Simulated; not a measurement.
Structure: NaSbSe2 as one 4-atom ordering (P4/mmm) on the rocksalt lattice, at its r2SCAN minimum. The symmetry is P4/mmm (No. 123, tetragonal); conventional cell a = 4.150 Å, c = 5.658 Å, 24.37 Å³ an atom. Around Na lie 6 Se at 2.83–2.93 Å; around Se lie 2 Na at 2.83 Å and 4 Sb at 2.93 Å; around Sb lie 6 Se at 2.83–2.93 Å; around Se lie 2 Sb at 2.83 Å and 4 Na at 2.93 Å.

The questions ask for values computed with an electronic-structure code on this geometry. Note: simulated data, non-magnetic, for a generated structure that need not be the stable one.

(1) Is there a gap with PBE, and of what kind?

(2) How does the gap change from PBE to LDA (6×6×4)?

(3) How does the gap change from PBE to PBE+SOC (6×6×4)?

(4) How does the gap change from PBE to HSE06 (4×4×4)?

Results:

(1) With PBE the bands overlap by 0.31 eV (counted from 1, band 28 peaks at A–Z (0.60 of the way from A) and band 29 bottoms out at X–R (0.80 of the way from X)): no gap.

(2) LDA gives no gap: the lowest nominally empty band dips 0.30 eV below the top of the last filled one (its bottom at X–R (0.80 of the way from X), the top at A–Z (0.60 of the way from A)), so the cell is a metal or semimetal at this level.

(3) PBE+SOC gives no gap: the lowest nominally empty band dips 0.12 eV below the top of the last filled one (its bottom at X–R (0.80 of the way from X), the top at A–Z (0.60 of the way from A)), so the cell is a metal or semimetal at this level.

(4) With HSE06 the bands overlap by 0.38 eV (counted from 1, band 28 peaks at A–Z (0.60 of the way from A) and band 29 bottoms out at X–R (0.80 of the way from X)): no gap. (A hybrid can keep a metallic filling that it started from; no other start was tried.)

Only the levels marked +SOC include spin-orbit coupling.

Where an edge lies off the special points, it is a point of the mesh or the k point where a search put PBE's edge or least direct gap, reused for the other functionals, whose own edges may lie a little apart; PBE's own value is read along its path and can be a few hundredths of an eV high.

The meshes of the hybrids are coarse, so their gaps aren't converged to the digits shown.

Set aside, since their points miss a band edge that the other levels read or their mesh is too coarse: PBE0.

Run times: 6 timed runs behind this (inputs of 4 atoms) took 3.8 to 90 s of wall time each (median 20 s), on 2 threads of Arm Neoverse V2. Of these: LDA single point, 3.8 s; PBE band structure, 5.2 s; PBE relaxation, 14 s; r2SCAN relaxation, 32 s; HSE06 single point, 90 s. Launch command: `dft run input.yaml --threads 2 --pin off --max-ram 2211MiB --backend cpu --events-out ev --progress --plain --runs-dir out`. Each time covers all that its run computed. The hosts were shared, and the program was a development build.
